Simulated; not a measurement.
Relaxed sheet of LaBr2:

```
CELL_PARAMETERS angstrom
4.08289 0.00000 0.00000
-2.04145 3.53589 0.00000
0.00000 0.00000 32.00000
ATOMIC_POSITIONS crystal
La 0.00000 0.00000 0.50000
Br 0.33333 0.66667 0.56037
Br 0.33333 0.66667 0.43963
```

All numbers below come from DFT PBE+D3(BJ), scalar-relativistic, plane waves, PAW. Plane waves to 420 eV, a k mesh through Γ of 12×12×1 on the computed 3-atom cell and Gaussian smearing (0.02 eV); collinear spin with starting moments 0.4 0.0 0.0 μB. No periodic images along c.

Atoms relax at each strain; gaps are the least on the k mesh and, where one was run, the band path; stress is positive in compression. Unstrained, the thickness is 3.864 Å; its gap was read on the k mesh alone and doesn't compare with the rows, so it is left out.

Under biaxial strain:

```
strain (%)  ΔE (meV/cell)  σxx (N/m)  σyy (N/m)      gap  thickness (Å)
        -4           64.4       1.92       1.92  0.34 eV          4.009
        -2           15.7       0.89       0.89  0.47 eV          3.936
        +2           14.4      -0.78      -0.78  0.65 eV          3.794
        +4           56.5      -1.48      -1.48  0.69 eV          3.729
        +7              ?          ?          ?        ?              ?
```

Task: Fill in the missing row.

Result: ΔE (meV/cell): 166.9, σxx (N/m): -2.37, σyy (N/m): -2.37, gap: 0.67 eV, thickness (Å): 3.641.

The state reached may not be the lowest one. Spin-orbit coupling is left out, which matters for the bands of heavy elements. Empty f levels come out too low without a Hubbard U and can form the conduction band's edge or flat bands above it. The sheet is a generated trial structure of the 1H type, which may not exist. Gaps are read on the k points sampled, so a band crossing between them can be missed.

The stresses at ±2 % give slopes of 42 (xx) and 42 N/m (yy), which are C11 + C12 and C22 + C12 of the sheet. The energy agrees: (ΔE₊ + ΔE₋)/(ε²·A) with A = 14.44 Å² is 84 N/m, against their sum of 84 N/m.

Wall time of the runs with 3 atoms in the input, where recorded: PBE+D3(BJ) cell relaxation, 87 s; PBE+D3(BJ) relaxation (5 runs), 91 s to 2.5 min each. They ran on 4 threads of Intel Xeon at 2.5 GHz (Skylake/Cascade Lake). Launch command: `dft run input.yaml --threads 4 --pin off --max-ram 10240MiB --backend cpu --events-out ev --progress --plain --runs-dir out`. This isn't a like-for-like benchmark. The hosts were shared, and the program was a development build.
